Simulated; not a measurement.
## Charge transition levels of Na started on a Ga site in wurtzite GaN

Supercell of 96 atoms (a = 9.548 Å, b = 11.025 Å, c = 10.371 Å, α = 90.00°, β = 90.00°, γ = 90.00°), the single k point (¼, ¼, ¼) without its symmetry partners, the program with PAW and plane waves, without spin–orbit coupling. Each charge state was relaxed with PBEsol; other functionals are single points on PBEsol atoms; where several starts ran, each row takes the lowest. The valence top and gap of the host come from its small cell on a dense mesh, with the band extrema sought between the mesh points, lined up by the mean potential. Energies hold the monopole and alignment terms (assumed dielectric constant 9.5) and put the Fermi level at the host's valence top.

PBEsol (host gap 1.87 eV):

| charge | energy less that of q = +1 (eV) | moment (μB) | nearest atoms to the placed atom or the middle of the vacant sites (Å) |
| --- | --- | --- | --- |
| +1* | 0.000 | 3.0 | N 2.21, N 2.21, N 2.22, N 2.24 |
| 0* | -0.172 | 2.0 | N 2.20, N 2.21, N 2.21, N 2.23 |
| −1 | 0.211 | 1.0 | N 2.19, N 2.20, N 2.21, N 2.21 |
| −2 | 1.202 | 0 (no spin) | N 2.18, N 2.18, N 2.19, N 2.21 |

Q: Where do the PBEsol transition levels lie? A level (q/q′) is [E(q′) − E(q)]/(q − q′).

A: Among the charges computed, from the valence top: (+1/0) at -0.17 eV (with a starred state), below the gap; (0/−1) at 0.38 eV (with a starred state); (−1/−2) at 0.99 eV.

r²SCAN (host gap 2.35 eV):

| charge | energy less that of q = 0 (eV) | moment (μB) | nearest atoms to the placed atom or the middle of the vacant sites (Å) |
| --- | --- | --- | --- |
| 0 | 0.000 | 2.0 | N 2.20, N 2.21, N 2.21, N 2.23 |
| −1 | 0.493 | 1.0 | N 2.19, N 2.20, N 2.21, N 2.21 |
| −2 | 1.578 | 0 (no spin) | N 2.18, N 2.18, N 2.19, N 2.21 |

Q: Where do the r²SCAN transition levels lie? A level (q/q′) is [E(q′) − E(q)]/(q − q′).

A: Among the charges computed, from the valence top: (0/−1) at 0.49 eV; (−1/−2) at 1.09 eV.

* the charge sits partly or wholly in a band of the host, so this cell can't place a level with this state, and a match or miss with it says little.

A level within a few tenths of an eV of an edge may be shallow, or near the edge only because that functional's gap is too small. A cell of this size at one k point can't place a shallow carrier.

Semilocal functionals tend to spread a hole or an electron that a hybrid traps.

By PBEsol the host's top filled band at this k point lies 0.13 eV below the valence top and its lowest empty band 1.00 eV above the conduction edge. A charge in those bands shifts the levels by as much, and the point-charge term doesn't apply to it.

A level outside the gap means that one of its two charge states isn't stable for a Fermi level in the gap, in this cell.

Na behaves here as a deep double acceptor. Its one valence electron replaces the three of Ga, leaving the neutral centre two electrons short of filling the neighbouring N 2p states. The r²SCAN moments of 2.0 and 1.0 μB for the neutral and singly negative states fit two parallel holes and then one, probably in N 2p orbitals, since Na⁺ has a closed shell.

The second acceptor level lies near mid-gap in both functionals, at 0.99 and 1.09 eV. In r²SCAN the first is lower, at 0.49 eV, as expected when the second electron must enter an already negative centre. Na⁺ is also much larger than Ga³⁺ and bonds more ionically, so it pushes its N neighbours outward and offers their 2p states little covalent stabilisation, which helps explain the depth.

Among the states computed, Na on this site would trap electrons in n-type material rather than supply holes readily. Whether Na prefers this site to an interstitial one, where it would act as a donor, remains open.

Run times: 15 of the runs behind this needed 0.2 to 43 s of wall time each (median 8 s), on 2 to 8 threads of AMD EPYC 7R13 or Arm Neoverse V2 (where recorded), plus one NVIDIA GB200 or GB300 or H100 GPU for 9 of the runs. Among them: PBEsol single point (4 runs), 0.2 to 21 s each on 2 to 8 threads, plus one NVIDIA GB300 GPU for one of the runs; r2SCAN single point (7 runs), 0.5 to 43 s each on 2 to 8 threads, plus one NVIDIA GB200 or GB300 or H100 GPU for 4 of the runs; PBEsol relaxation (3 runs, 96 atoms), 8 to 10 s each on one NVIDIA GB200 GPU, with 8 threads. This isn't a like-for-like benchmark. Some machines were shared, so the times are rough. The program was a development build.
